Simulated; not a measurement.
Calculated with an electronic-structure code: Cs₂TiCl₆, settings compared

The command:

```bash
dft run input.yaml --threads 1 --pin off --max-ram 2560MiB --backend cpu --events-out ev --progress --plain --runs-dir out
```

Input:

```yaml
crystal:
  lattice:
    - [0.0, 4.941284, 4.941284]
    - [4.941284, 0.0, 4.941284]
    - [4.941284, 4.941284, 0.0]
  atoms:
    - { symbol: Ti, position: [0.0, 0.0, 0.0] }
    - { symbol: Cs, position: [0.25, 0.25, 0.25] }
    - { symbol: Cs, position: [0.75, 0.75, 0.75] }
    - { symbol: Cl, position: [0.765, 0.235, 0.235] }
    - { symbol: Cl, position: [0.235, 0.765, 0.235] }
    - { symbol: Cl, position: [0.235, 0.765, 0.765] }
    - { symbol: Cl, position: [0.765, 0.235, 0.765] }
    - { symbol: Cl, position: [0.235, 0.235, 0.765] }
    - { symbol: Cl, position: [0.765, 0.765, 0.235] }
  symmetry: { tolerance: 0.0003 }
kpoints:
  mp_grid: { grid: [3, 3, 3], shift: [0, 0, 0] }
magnetization:
  spin_polarized: false
scf:
  occupations: { method: fermi_dirac, width: 0.0153 }
hamiltonian:
  pseudopotentials: { kind: paw }
  xc: pbe
basis:
  ecutwfc: 420
output:
  forces: true
  stress: true
  eigenvalues: true
```

Origin of the cell: a known structure type with other elements, at an estimated volume, so it need not be a known compound.

Output of this run (shortened):

```
SCF iter   1: F=—  HF=-20334.483120 eV  Δρ=5.05e-4  dr2=5.09e-4
SCF iter   2: F=—  HF=-20334.482432 eV  Δρ=2.93e-4  dr2=1.43e-4  defer=14
SCF iter   3: F=—  HF=-20334.482451 eV  Δρ=1.70e-4  dr2=5.50e-5  defer=7
SCF iter   4: F=—  HF=-20334.482386 eV  Δρ=7.03e-5  dr2=8.83e-6  defer=7
SCF iter   5: F=—  HF=-20334.482405 eV  Δρ=3.10e-5  dr2=3.39e-6  defer=7
SCF iter   6: F=—  HF=-20334.482408 eV  Δρ=5.58e-6  dr2=1.00e-7
SCF iter   7: F=-20334.482408 eV  HF=-20334.482408 eV  Δρ=1.86e-6  dr2=1.65e-8
SCF 1 converged in 7 iterations: F = -20334.482408 eV  dr2 = 1.65e-8
SCF converged after 7 iterations
Free energy (F): -20334.482408 eV
Harris-Foulkes:  -20334.482408 eV  (|F-HF|=1.83e-9)
Internal energy: -20334.482408 eV  (E = F + TS)
E sigma→0 (E₀):  -20334.482408 eV
Fermi energy:    4.567362 eV
--- Per-component energies (eV) ---
  E_band       = -417.308141
  E_kinetic    = 1531.267554
  E_local      = -3537.076680  (includes V_loc(G=0)·N_el)
  E_nonlocal   = 235.571638
  E_hartree    = 1328.269237
  E_xc         = -1094.330087
  E_vxc        = -1114.249146  (∫ρ·V_xc dr)
  E_paw        = -15134.226080  (= ΣΔE_a)
  E_vpaw       = -189.358318  (= ΣTr[D̂ρ^β])
  E_aug_tail   = 0.000662  (compensation charges beyond the density's cutoff)
  E_ewald      = -3663.958653
  E_smearing   = -0.000000  (= −TS)
  Σ components = -20334.482408   (vs F -20334.482408, Δ=0.00e0)
--- Forces (eV/Å), atoms counted from 1 ---
  atom   1  Ti     0.000000    -0.000000    -0.000000
  atom   2  Cs     0.000000    -0.000000     0.000000
  atom   3  Cs    -0.000000    -0.000000     0.000000
  atom   4  Cl     0.356018     0.000000    -0.000000
  atom   5  Cl     0.000000     0.356018     0.000000
  atom   6  Cl    -0.356018     0.000000    -0.000000
  atom   7  Cl    -0.000000    -0.356018     0.000000
  atom   8  Cl     0.000000     0.000000     0.356018
  atom   9  Cl     0.000000    -0.000000    -0.356018
  max |Σ_I F_I| component: 1.72e-16 eV/Å
--- Stress (GPa, compression-positive) ---
        4.365115       0.000000       0.000000
       -0.000000       4.365115       0.000000
        0.000000       0.000000       4.365115
  P = ⅓ Tr σ = 4.3651 GPa (43.651 kbar)
```

The same input was run again with these changes:

1. `scf.convergence.dr2_threshold` default → 1.0e-11; `scf.n_extra_bands` default → 16
2. `scf.n_extra_bands` default → 4
3. `crystal.symmetry` { tolerance: 0.0003 } → { detect: false }
4. `scf.mixing.preconditioner` default → kerker_dos; `scf.n_extra_bands` default → 8

```csv
run,end,SCF iterations,P (GPa),max force component (eV/Å),moment (μB),ΔE(σ→0) (meV/atom)
base,converged,7,4.37,0.356,–,0
1,converged,10,4.37,0.356,–,0.00
2,converged,7,4.37,0.356,–,0.00
3,converged,6,4.37,0.356,–,0.00
4,converged,7,4.37,0.356,–,0.00
```

Energies are compared only where functional, datasets, charge and starting cell are the same.

Time of the base run: 3.2 s on 1 thread of Arm Neoverse V2 (shared host), peak memory 0.46 GiB, from the program's own first density.
